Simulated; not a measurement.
An input:

```yaml
crystal:
  lattice:
    - [0.0, 3.0431720744, 3.0431720744]
    - [3.0431720744, 0.0, 3.0431720744]
    - [3.0431720744, 3.0431720744, 0.0]
  atoms:
    - { symbol: Nb, position: [0.125, 0.125, 0.125] }
    - { symbol: Nb, position: [0.875, 0.875, 0.875] }
hamiltonian:
  xc: r2scan
  pseudopotentials:
    kind: paw
    paw:
      Nb: "pseudopotentials/Nb.paw"
basis:
  ecutwfc: 500
  fft_grid_basis: typed
kpoints:
  mp_grid: { grid: [11, 11, 11], shift: [0, 0, 0] }
magnetization:
  spin_polarized: false
scf:
  occupations: { method: fermi_dirac, width: 0.1 }
  lower_state_search: "off"
output:
  stress: true
```

and its output:

```
Engine: dft, x86_64-unknown-linux-gnu
Pseudopotentials: kind: paw
Pseudopotential: Nb, paw, valence charge 13, recommended cutoff 500 eV (meta_gga) 
Functional definition: r2SCAN
  parameter k0 = 0.174
  parameter k1 = 0.065
  parameter a1 = 4.9479
  exchange = r2scan_x(k0 = k0, k1 = k1, a1 = a1)
  correlation = r2scan_c
Crystal: 2 atoms, lattice volume = 56.365 Å³
Basis set: ecut = 500 eV, 1459 PW (Γ), exchange–correlation on 128×128×128 points (64 copies of the dense FFT grid, shifted against one another)
Bands: 17, of which v1, the nominal top of the filled ones, is band 13 counted from 1 (12 counted from 0)
Symmetry: 48 space group operations
Space group: Fd-3m (ITA 227), of the structure as read, at distance tolerance 3.8e-5 Å
k-points: 56 of 1331
Non-local potential: Nb, projectors of the file, l = 0: 3, l = 1: 2, l = 2: 2, l = 3: 1
PAW form: soft (Blöchl's): semilocal exchange-correlation on the pseudo side does not see the compensation charge
PAW frozen core: Nb, regenerated for the run's functional (the file was generated under x = pbe(κ = 0.804, μ = 0.2195149727645171), c = pbe(β = 0.06672455060314922))
PAW one-centre angular grid: Nb, 590 points (default); XC on 160 Gauss nodes
Initial density: superposition of atomic densities (neutral atoms: chi_scale 0, normalization atom), corrected by the library's trained network
Initial wavefunctions: pseudopotential atomic-orbital guess
Functional: x = r2scan, c = r2scan; τ floored in thin density (d = 2e-4 eV/Å³)
SCF iter   1: F=-9121.837601 eV  HF=-9121.837302 eV  |F-HF|=2.99e-4  |Δ(HF+E_count)|=         —  Δρ=8.02e-3  dr2=1.54e-2  dr2_τ=1.41e-2  ethr=1.77e-3  ⟨swp⟩=5.1  Hψ=4702  notcnv=0
SCF iter   2: F=-9121.840284 eV  HF=-9121.839058 eV  |F-HF|=1.23e-3  |Δ(HF+E_count)|=   1.76e-3  Δρ=4.43e-3  dr2=4.88e-3  dr2_τ=2.98e-4  ethr=5.91e-5  ⟨swp⟩=2.6  Hψ=2277  notcnv=0
SCF iter   3: F=-9121.840951 eV  HF=-9121.840648 eV  |F-HF|=3.03e-4  |Δ(HF+E_count)|=   1.59e-3  Δρ=6.33e-4  dr2=3.95e-4  dr2_τ=1.06e-5  ethr=1.88e-5  ⟨swp⟩=3.0  Hψ=2011  notcnv=0
SCF iter   4: F=-9121.841083 eV  HF=-9121.841047 eV  |F-HF|=3.64e-5  |Δ(HF+E_count)|=   3.99e-4  Δρ=2.30e-4  dr2=5.69e-5  dr2_τ=8.80e-7  ethr=1.52e-6  ⟨swp⟩=2.0  Hψ=1484  notcnv=0
SCF iter   5: F=-9121.841101 eV  HF=-9121.841100 eV  |F-HF|=1.24e-6  |Δ(HF+E_count)|=   5.28e-5  Δρ=5.93e-5  dr2=1.40e-6  dr2_τ=1.21e-7  ethr=2.19e-7  ⟨swp⟩=2.0  Hψ=1274  notcnv=0
SCF iter   6: F=-9121.841102 eV  HF=-9121.841101 eV  |F-HF|=1.80e-7  |Δ(HF+E_count)|=   1.54e-6  Δρ=1.72e-5  dr2=1.62e-7  dr2_τ=6.91e-9  ethr=5.39e-9  ⟨swp⟩=2.0  Hψ=1273  notcnv=0
SCF iter   7: F=-9121.841102 eV  HF=-9121.841102 eV  |F-HF|=1.31e-8  |Δ(HF+E_count)|=   2.25e-7  Δρ=4.47e-6  dr2=1.18e-8  dr2_τ=5.13e-10  ethr=3.85e-10  ⟨swp⟩=4.4  Hψ=3293  notcnv=0
SCF 1 converged in 7 iterations: F = -9121.841102 eV  dr2 = 1.18e-8
SCF converged after 7 iterations
Free energy (F): -9121.841102 eV
Harris-Foulkes:  -9121.841102 eV  (|F-HF|=1.31e-8)
Internal energy: -9121.714044 eV  (E = F + TS)
E sigma→0 (E₀):  -9121.777573 eV
Entropy (-TS):   -0.127057 eV (-63.529 meV/atom)
Fermi energy:    10.043114 eV
--- Per-component energies (eV) ---
  E_band       = -351.966475
  E_kinetic    = 784.898913
  E_local      = -2238.127046  (includes V_loc(G=0)·N_el)
  E_nonlocal   = 247.326682
  E_hartree    = 754.920111
  E_xc         = -333.811344
  E_vxc        = -466.246486  (∫ρ·V_xc dr)
  E_paw        = -6182.700206  (= ΣΔE_a)
  E_vpaw       = -219.725858  (= ΣTr[D̂ρ^β])
  E_aug_tail   = 0.000009  (compensation charges beyond the density's cutoff)
  E_vtau       = 30.063479  (kinetic-family band-sum trace: ∫τ·v_τ [+ j·A + Jᵃ·Aᵃ] dr)
  E_ewald      = -2153.836302
  E_core_change = -0.384861  (= ΣΔE_core)
  E_smearing   = -0.127057  (= −TS)
  E_closure    = 0.000000  (closes the sum)
  Σ components = -9121.841102   (vs F -9121.841102, Δ=0.00e0)
--- Stress (GPa, compression-positive) ---
       -5.962870       0.000000       0.000000
        0.000000      -5.962870      -0.000000
       -0.000000      -0.000000      -5.962870
  P = ⅓ Tr σ = -5.9629 GPa (-59.629 kbar)
```

Command:

```sh
dft run input.yaml --threads 1 --pin off --max-ram 3584MiB --backend cpu --events-out ev --progress --plain --runs-dir out
```

On 1 thread of Intel(R) Xeon(R) Platinum 8259CL CPU @ 2.50GHz (Skylake/Cascade Lake) (shared host) this took about 9.8 s of wall time and 9.7 s of CPU time.
